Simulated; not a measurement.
# Na started in the widest void in wurtzite AlN, 97 atoms, charge +1

All numbers come from an electronic-structure code (PAW, plane waves, no spin–orbit coupling) at the single k point (¼, ¼, ¼) without its symmetry partners. The atoms were relaxed with PBEsol in a fixed cell; other functionals are single points on those atoms unless said otherwise. The valence top and gap of the host come from its small cell on a dense mesh, with the band extrema sought between the mesh points, lined up by the mean potential, PBEsol gap 4.09 eV, HSE06 gap 5.54 eV. The charge correction uses an assumed dielectric constant of 8.5.

Relaxed structure:

```
Al N Na
1.0
     9.34145    0.00000    0.00000
     0.00000   10.78657    0.00000
     0.00000    0.00000    9.96706
Al N Na
48 48 1
Direct
  0.16697 0.08223 0.24766
  0.16695 0.08315 0.74857
  0.00327 0.33189 0.24377
  0.00143 0.33273 0.75022
  0.49961 0.08430 0.24832
  0.49958 0.08344 0.74876
  0.33071 0.33189 0.24380
  0.33247 0.33268 0.75019
  0.16700 0.58376 0.24906
  0.16697 0.58394 0.74918
  0.00033 0.83396 0.24870
  0.00091 0.83464 0.74898
  0.83435 0.08428 0.24829
  0.83435 0.08342 0.74877
  0.66697 0.33314 0.24872
  0.66703 0.32751 0.75496
  0.49975 0.58420 0.24891
  0.49418 0.58720 0.75528
  0.33365 0.83396 0.24870
  0.33309 0.83466 0.74899
  0.83420 0.58418 0.24892
  0.83978 0.58717 0.75535
  0.66700 0.83785 0.24426
  0.66700 0.83592 0.75031
  0.00298 0.16401 0.49864
  0.00074 0.16620 0.99784
  0.33097 0.16400 0.49866
  0.33330 0.16619 0.99782
  0.16699 0.41697 0.49932
  0.16705 0.41776 0.99764
  0.00015 0.66712 0.49926
  0.00151 0.66796 0.00060
  0.66699 0.16754 0.49884
  0.66699 0.16577 0.00011
  0.48428 0.40849 0.48775
  0.49967 0.41673 0.00078
  0.33381 0.66714 0.49926
  0.33253 0.66796 0.00057
  0.16699 0.91509 0.49864
  0.16701 0.91691 0.99864
  0.84970 0.40851 0.48775
  0.83436 0.41672 0.00082
  0.66704 0.68479 0.48779
  0.66701 0.66826 0.00109
  0.49815 0.92071 0.49886
  0.49946 0.91770 0.99828
  0.83583 0.92074 0.49886
  0.83458 0.91768 0.99824
  0.00105 0.16587 0.18806
  0.00080 0.16696 0.68921
  0.33292 0.16589 0.18808
  0.33312 0.16693 0.68922
  0.16700 0.41818 0.18747
  0.16696 0.41699 0.68974
  0.00052 0.66718 0.19087
  0.00177 0.66808 0.69011
  0.66699 0.16691 0.19045
  0.66697 0.16541 0.68976
  0.49956 0.41671 0.19220
  0.49760 0.41575 0.68922
  0.33345 0.66719 0.19086
  0.33215 0.66811 0.69013
  0.16699 0.91610 0.18934
  0.16698 0.91711 0.68921
  0.83440 0.41669 0.19222
  0.83639 0.41577 0.68923
  0.66698 0.66850 0.19261
  0.66700 0.67048 0.68945
  0.49901 0.91818 0.18867
  0.49998 0.91736 0.68941
  0.83496 0.91818 0.18864
  0.83399 0.91736 0.68941
  0.16697 0.08033 0.43861
  0.16699 0.08319 0.93884
  0.00895 0.32838 0.43442
  0.00030 0.33361 0.94057
  0.49946 0.08614 0.43936
  0.50042 0.08405 0.93916
  0.32499 0.32838 0.43446
  0.33371 0.33359 0.94055
  0.16696 0.58301 0.44042
  0.16701 0.58422 0.93971
  0.99930 0.83327 0.43982
  0.00038 0.83363 0.93957
  0.83446 0.08614 0.43933
  0.83356 0.08406 0.93919
  0.66695 0.33549 0.44069
  0.66698 0.33353 0.94305
  0.50186 0.58312 0.44096
  0.50012 0.58402 0.94337
  0.33462 0.83326 0.43980
  0.33363 0.83365 0.93960
  0.83209 0.58314 0.44093
  0.83388 0.58401 0.94340
  0.66697 0.84487 0.43495
  0.66699 0.83427 0.94099
  0.66704 0.50108 0.58636
```

Chemical potentials μ are those of reference phases of the elements at zero temperature by the same functional (the usual solids, diamond for C, grey Sn, and the molecules H2, N2, O2, F2, Cl2, Br2 and S8).

| functional | E(defect) − E(host) − Σ nμ + q·E_VBM (eV) | monopole (eV) | alignment (eV) | formation energy at E_F = VBM (eV) | moment (μB) | wall time, shared host |
| --- | --- | --- | --- | --- | --- | --- |
| PBEsol | 2.22 | 0.24 | 0.08 | 2.54 | 0 (no spin) | 8.5 s on NVIDIA H100 (relaxation) |

(1) Estimate the formation energy and moment that HSE06 gives on these atoms.

HSE06 one-electron levels near the gap (the ten most localised at most), from the host's valence top, not corrected for the charge's images:

```csv
level (eV),spin,filling,atoms sharing it,element of the atom with most weight
-0.29,both,2.00,58.1,spread
-0.25,both,2.00,57.8,spread
-0.16,both,2.00,59.2,spread
```

All elements are taken at their own reference at once; growth conditions shift these energies, within the limits that competing phases set.

One k point and a cell of this size can leave errors of several tenths of an eV in such numbers.

Answers

(1) 1.94 eV at E_F = VBM (1.62 eV before the monopole term 0.24 eV and the alignment 0.08 eV), moment 0 (no spin).

Sodium remains in the open channel of the lattice, where it is best read as Na⁺ that has given up its 3s electron. The listed levels are spread over many host atoms and give no sign of a sodium-centred state in the gap, as expected for an ion whose valence shell is empty.

The formation energy is positive with both functionals at the valence top, 2.54 eV in PBEsol and 1.94 eV in HSE06. Much of this cost probably comes from size and electrostatics: the void is tight for Na⁺, and the nearest aluminium ions, also cations, are pushed outward, while attraction to the surrounding nitrogen offsets only part of the penalty. The lower HSE06 value probably reflects a deeper valence top, which makes giving up an electron to that reservoir more favourable.

Because the centre is positively charged, its cost rises with the Fermi level, so in this charge state it forms most easily in p-type material, where it would compensate acceptors. Whether it is a shallow or a deep donor remains open without the neutral state.
